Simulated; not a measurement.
The calculation used DFT PBE, scalar-relativistic, plane waves, PAW, and for the lanthanide a 4f-in-core norm-conserving potential. Settings: cutoff 690 eV, Γ-centred meshes spaced at most about 0.3 Å⁻¹, and about 0.25 Å⁻¹ or finer for metals (2π included), Gaussian smearing. No spin polarisation.

All energies are static (0 K, no zero-point motion).

Two forms of SmBeB4 were relaxed alike.

1.

```xyz
6
Lattice="0.0000 3.2125 3.2125 3.2125 0.0000 3.2125 3.2125 3.2125 0.0000" Properties=species:S:1:pos:R:3 pbc="T T T"
Sm    1.6063    1.6063    1.6063
Be    0.0000    0.0000    0.0000
B     4.1921    4.1921    4.1921
B     4.1921    2.2329    2.2329
B     2.2329    2.2329    4.1921
B     2.2329    4.1921    2.2329
```

2.

```xyz
6
Lattice="3.4472 0.0000 0.0000 0.0000 3.4472 0.0000 0.0000 0.0000 5.9894" Properties=species:S:1:pos:R:3 pbc="T T T"
Sm    0.0000    0.0000    0.0000
Be    1.7236    1.7236    2.9947
B     1.7236    0.0000    3.8530
B     0.0000    1.7236    2.1364
B     1.7236    0.0000    2.1364
B     0.0000    1.7236    3.8530
```

**Question.** Which form is favoured at zero pressure, and by what margin per atom?

**Answer.** Cell 2 is lower, by 152 meV/atom. Cell 1 has space group F-43m (No. 216), 11.1 Å³/atom and no gap on its mesh; cell 2 has space group P4/mmm (No. 123), 11.9 Å³/atom and no gap. Counting B atoms around Be and Sm (those within 1.25 times the shortest such distance or 1.15 times the sum of covalent radii, 1.27 where that leaves under three; the shortest distance is added where it exceeds 1.18 times the sum of covalent radii), cell 1 has Sm 12, Be 12 from 2.6 Å and cell 2 has Sm 8, Be 8. Cell 1 holds B–B units of three or more atoms (shortest 1.77 Å); cell 2 holds B–B pairs (shortest 1.72 Å). The lower one is the more open, so pressure narrows the difference. Even the lower one lies +0.71 eV/atom against the reference forms of the elements (uncorrected), so neither is stable at this level. In cell 1, around Sm lie 12 B at 2.73 Å and 4 Be at 2.78 Å; Be has 12 B at 2.63 Å and 4 Sm at 2.78 Å; B has 3 B at 1.77 Å, 3 Be at 2.63 Å and 3 Sm at 2.73 Å. In cell 2, around Sm lie 8 B at 2.75 Å; Be has 8 B at 1.93 Å; around B lie 1 B at 1.72 Å, 2 Be at 1.93 Å, 4 B at 2.44 Å and 2 Sm at 2.75 Å. Both come from invented guesses. The lowest form computed isn't among them: it has space group P6/mmm (No. 191), 9.6 Å³/atom and lies 0.77 eV/atom below the best shown.

Cells relaxed within their symmetry can be saddle points. Some types were kept out of the candidates beforehand, so the set may lack a known form.

The lanthanide is trivalent by construction, without f bands, f moments or other valences.
